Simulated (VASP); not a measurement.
Write the native input for VASP 6.6.1 that does the following.

* Task: relaxation of cell and atoms
* Functional: PBEsol
* Potentials or basis: VASP PAW PBE potentials, release 64 (Ga_d, Bi_d)
* Cutoff: 600 eV
* k mesh: 10 × 10 × 10
* Occupations: gaussian, width 0.03 eV
* Spin: no spin polarisation
* Further INCAR settings: ALGO = Normal; EDIFF = 1e-06; IBRION = 2; EDIFFG = -0.01; NSW = 90; ISIF = 3

The structure of GaBi lies in POSCAR:

```
GaBi
1.0
    0.0000000000      3.1826642500      3.1826642500
    3.1826642500      0.0000000000      3.1826642500
    3.1826642500      3.1826642500      0.0000000000
Ga Bi
1 1
Direct
    0.0000000000      0.0000000000      0.0000000000
    0.2500000000      0.2500000000      0.2500000000
```

The cell was built by a generator and needn't be a form met in nature.

The input as run:

INCAR

```
PREC = Accurate
ENCUT = 600
EDIFF = 1E-6
ISMEAR = 0
SIGMA = 0.03
LREAL = False
LASPH = True
NELM = 80
ALGO = Normal
ISIF = 3
LWAVE = False
LCHARG = False
GGA = PS
IBRION = 2
NSW = 90
EDIFFG = -0.01
```

KPOINTS

```
regular mesh
0
Gamma
  10 10 10
```

Potentials or basis: VASP PAW PBE potentials, release 64 (Ga_d, Bi_d).

Run with:

```sh
$ cat potpaw_PBE.64/Ga_d/POTCAR potpaw_PBE.64/Bi_d/POTCAR > POTCAR
$ mpirun -np 1 vasp_std > vasp.out
```

Results of the run:

- Relaxed volume: 31.71 Å³/atom
- Relaxed cell: a = 4.476 Å, b = 4.476 Å, c = 4.476 Å, α = 60.00°, β = 60.00°, γ = 60.00°
- Space group after relaxing (to 0.05 Å): F-43m (No. 216)
- Energy gained by relaxing: 1.0 meV/atom
- Ionic steps: 2
- Pressure after relaxing: 0.0 GPa
- Band gap on the k mesh: none (metal or under the smearing width)

Caveat: the PAW data sets were made with another functional, which shifts forces and pressure a little; spin-orbit coupling is left out, which moves the levels of the heavy elements.

Run time: 35 s on 1 thread of Intel(R) Xeon(R) 6975P-C (Granite Rapids), with other jobs on the host, peak memory 0.24 GiB.
